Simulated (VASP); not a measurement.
# VASP 6.6.1 run: SnS

INCAR

```
EDIFF = 1E-6
LWAVE = .FALSE.
ALGO = Normal
NBANDS = 17
SIGMA = 0.02
IBRION = -1
LREAL = .FALSE.
LCHARG = .FALSE.
ISIF = 2
LASPH = .TRUE.
NELM = 88
ENCUT = 600
METAGGA = R2SCAN
ISMEAR = -1
NSW = 0
PREC = Accurate
```

KPOINTS

```
KPOINTS created by Atomic Simulation Environment
0
Gamma
8 8 8
0 0 0
```

POSCAR

```
Sn S
 1.0000000000000000
    -0.0000000000000000    2.9035652203523230    2.9035652203523230
     2.9035652203523230    0.0000000000000000    2.9035652203523230
     2.9035652203523230    2.9035652203523230   -0.0000000000000000
 Sn  S
   1   1
Cartesian
  0.0000000000000000  0.0000000000000000  0.0000000000000000
  2.9035652203523230  2.9035652203523230  2.9035652203523230
```

The recommended PBE PAW datasets give the neutral cell 20 valence electrons.

Command

```
mpirun -np 1 vasp_std
```

OSZICAR

```
N       E                     dE             d eps       ncg     rms          rms(c)
DAV:   1     0.113537353432E+03    0.11354E+03   -0.10906E+04   995   0.172E+03
DAV:   2    -0.227631029958E+02   -0.13630E+03   -0.13197E+03  1075   0.380E+02
DAV:   3    -0.369275859899E+02   -0.14164E+02   -0.14002E+02  1237   0.102E+02
DAV:   4    -0.373305151800E+02   -0.40293E+00   -0.40245E+00  1198   0.176E+01
DAV:   5    -0.373423479284E+02   -0.11833E-01   -0.11832E-01  1443   0.302E+00    0.612E+00
DAV:   6    -0.335216032425E+02    0.38207E+01   -0.12225E+00  1182   0.144E+01    0.461E+00
DAV:   7    -0.335286088988E+02   -0.70057E-02   -0.18903E-01  1155   0.276E+00    0.212E+00
DAV:   8    -0.335361517795E+02   -0.75429E-02   -0.15035E-02  1252   0.129E+00    0.486E-01
DAV:   9    -0.335371584993E+02   -0.10067E-02   -0.24656E-03  1147   0.402E-01    0.156E-01
DAV:  10    -0.335372404031E+02   -0.81904E-04   -0.29099E-04  1367   0.190E-01    0.533E-02
DAV:  11    -0.335373108873E+02   -0.70484E-04   -0.14037E-04  1187   0.916E-02    0.505E-02
DAV:  12    -0.335373029257E+02    0.79617E-05   -0.48140E-05  1292   0.969E-02    0.163E-02
DAV:  13    -0.335373033449E+02   -0.41928E-06   -0.14351E-06   930   0.108E-02
   1 F= -.33537303E+02 E0= -.33537303E+02  d E =-.232481E-07
```

From OUTCAR

```
k-points           NKPTS =     29   k-points in BZ     NKDIM =     29   number of bands    NBANDS=     17

   NELECT =      20.0000    total number of electrons

   dimension x,y,z NGX =    36 NGY =   36 NGZ =   36
   dimension x,y,z NGXF=    72 NGYF=   72 NGZF=   72

  energy-cutoff  :      600.00
  volume of cell :       48.96
      direct lattice vectors                 reciprocal lattice vectors
     0.000000000  2.903565220  2.903565220    -0.172202090  0.172202090  0.172202090
     2.903565220  0.000000000  2.903565220     0.172202090 -0.172202090  0.172202090
     2.903565220  2.903565220  0.000000000     0.172202090  0.172202090 -0.172202090

 k-points in reciprocal lattice and weights: KPOINTS created by Atomic Simulation Env
   0.00000000  0.00000000  0.00000000       0.002
   0.12500000  0.00000000  0.00000000       0.016
   0.25000000  0.00000000  0.00000000       0.016
   0.37500000  0.00000000  0.00000000       0.016
   0.50000000  0.00000000  0.00000000       0.008
   0.12500000  0.12500000  0.00000000       0.012
   0.25000000  0.12500000  0.00000000       0.047
   0.37500000  0.12500000  0.00000000       0.047
   ...

 E-fermi :   6.9836

 k-point     1 :       0.0000    0.0000    0.0000
  band No.  band energies     occupation
      1     -15.8633      2.00000
      2     -15.8633      2.00000
      3     -15.8633      2.00000
      4     -15.8596      2.00000
      5     -15.8596      2.00000
      6      -8.1958      2.00000
      7       1.6951      2.00000
      8       3.6758      2.00000
      9       3.6758      2.00000
     10       3.6758      2.00000
     11      11.5931      0.00000
     12      11.5931      0.00000
     13      11.5931      0.00000
     14      12.8322      0.00000
     15      12.8322      0.00000
     16      12.8322      0.00000
     17      15.0522      0.00000

 k-point     2 :       0.1250    0.0000    0.0000
  band No.  band energies     occupation
      1     -15.8628      2.00000
      2     -15.8627      2.00000
      3     -15.8627      2.00000
      4     -15.8590      2.00000
      5     -15.8590      2.00000
      6      -8.0673      2.00000
      7       0.8478      2.00000
      8       3.6974      2.00000
      9       3.6974      2.00000
     10       4.4100      2.00000
     11      10.5044      0.00000
     12      10.6713      0.00000
     13      10.6713      0.00000
     14      13.0036      0.00000
     15      13.2501      0.00000
     16      13.2501      0.00000
     17      16.2576      0.00000

 k-point     3 :       0.2500    0.0000    0.0000
  band No.  band energies     occupation
      1     -15.8665      2.00000
      2     -15.8665      2.00000
      3     -15.8615      2.00000
      4     -15.8525      2.00000
      5     -15.8525      2.00000
      6      -7.7180      2.00000
      7      -0.4912      2.00000
      8       3.7654      2.00000
      9       3.7654      2.00000
     10       5.4346      2.00000
     11       9.0312      0.00000
     12       9.3566      0.00000
     13       9.3566      0.00000
     14      13.3351      0.00000
     15      14.2502      0.00000
     16      14.2502      0.00000
     17      18.6312      0.00000

 ...

  Total       -0.0213354     -0.0213354     -0.0213354     -0.0000000     -0.0000000      0.0000000
  in kB       -0.6982101     -0.6982101     -0.6982101     -0.0000000     -0.0000000      0.0000000
  external PRESSURE =      -0.6982101 kB  Pullay stress =       0.0000000 kB

 POSITION                                       TOTAL-FORCE (eV/Angst)
 -----------------------------------------------------------------------------------
      0.00000      0.00000      0.00000         0.000000     -0.000000     -0.000000
      2.90357      2.90357      2.90357         0.000000      0.000000      0.000000
 -----------------------------------------------------------------------------------
    total drift:                                0.000000      0.000000      0.000000

  FREE ENERGIE OF THE ION-ELECTRON SYSTEM (eV)
  ---------------------------------------------------
  free  energy   TOTEN  =       -33.5373033449 eV

  energy  without entropy=      -33.5373033217  energy(sigma->0) =      -33.53730333
```

It converged. Results: gap between bands v and c on the k mesh 0.51 eV; least direct gap on the k mesh 0.51 eV; pressure -0.1 GPa. Band v is the last that the valence electrons fill when counted band by band, and c is the next.

On sound settings r²SCAN gives a gap of 0.51 eV on its mesh and a pressure of 0.0 GPa for the intended cell.

The run took about 82 s on one core of a shared host (Intel Xeon Platinum 8488C) and held 0.21 GiB at most.
